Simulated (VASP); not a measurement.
# CdS: G0W0 on PBE, by k mesh and long-wave term of the screening

CdS, F-43m (no. 216), 2 atoms in the cell. PBE, GW; PAW potentials Cd_GW, S_GW (PBE set).

| k mesh | Long-wave term of the screening | Quasiparticle gap on the mesh (eV) | Gap of the starting point on the mesh (eV) | Quasiparticle gap at the zone centre (eV) | Starting gap at the zone centre (eV) | Correction of the gap between the band edges on the mesh (eV) |
|---|---|---|---|---|---|---|
| 3 × 3 × 3 | perturbation theory (k.p) | 1.84 | 1.10 | 1.84 | 1.10 | 0.74 |
| 3 × 3 × 3 | finite differences along k (LPEAD) | 2.24 | 1.10 | 2.24 | 1.10 | 1.14 |
| 4 × 4 × 4 | perturbation theory (k.p) | 1.96 | 1.13 | 1.96 | 1.13 | 0.83 |
| 4 × 4 × 4 | finite differences along k (LPEAD) | 2.14 | 1.13 | 2.14 | 1.13 | 1.01 |
| 6 × 6 × 6 | perturbation theory (k.p) | 2.02 | 1.14 | 2.02 | 1.14 | 0.88 |
| 6 × 6 × 6 | finite differences along k (LPEAD) | 2.06 | 1.14 | 2.06 | 1.14 | 0.92 |

Limits: rows 1, 2: the gaps are those between levels on the mesh, so a band edge that lies off it isn't seen; an odd mesh misses the points of the zone boundary, where band edges often lie; rows 3, 4, 5, 6: the gaps are those between levels on the mesh, so a band edge that lies off it isn't seen.

## Input of the first row

INCAR.step1:
```
  PREC = Accurate
  ENCUT = 300
  ISMEAR = 0
  SIGMA = 0.05
  LASPH = True
  LREAL = False
  GGA = PE
  ALGO = Normal
  EDIFF = 1E-8
  NELM = 150
  LWAVE = True
  LCHARG = False
  KPAR = 4
```

INCAR.step2, as INCAR.step1 but for:
```
- ALGO = Normal
- NELM = 150
+ ALGO = Exact
+ NELM = 1
+ ISTART = 1
+ NBANDS = 140
+ LOPTICS = True
```

INCAR.step3:
```
  PREC = Accurate
  ENCUT = 300
  ISMEAR = 0
  SIGMA = 0.05
  LASPH = True
  LREAL = False
  GGA = PE
  ALGO = EVGW0
  NBANDS = 140
  NBANDSGW = 13
  ENCUTGW = 130
  NOMEGA = 50
  PRECFOCK = Fast
  ISTART = 1
  LWAVE = False
  LCHARG = False
  NELMGW = 1
  OMEGAMAX = 20
  KPAR = 4
```

KPOINTS:
```
k-points
0
Gamma
  3 3 3
```

POSCAR:
```
CdS
1.0
    0.0000000000      2.9165000000      2.9165000000
    2.9165000000      0.0000000000      2.9165000000
    2.9165000000      2.9165000000      0.0000000000
Cd S
1 1
Direct
    0.0000000000      0.0000000000      0.0000000000
    0.7500000000      0.7500000000      0.7500000000
```

Commands (each step's output is kept before the next begins):
```
cat potpaw_PBE.64/Cd_GW/POTCAR potpaw_PBE.64/S_GW/POTCAR > POTCAR
cp INCAR.step1 INCAR
mpirun -np 4 vasp_std > vasp.out
cp INCAR.step2 INCAR
mpirun -np 4 vasp_std > vasp.out
cp INCAR.step3 INCAR
mpirun -np 4 vasp_std > vasp.out
```

Changes of the last row against the first:
```
(step 2)
+ LPEAD = True
(KPOINTS)
-  3 3 3
+  6 6 6
```

VASP 6.6.1 took 16 s on 4 cores (AMD EPYC 9R45 (Zen 5)), a shared host.
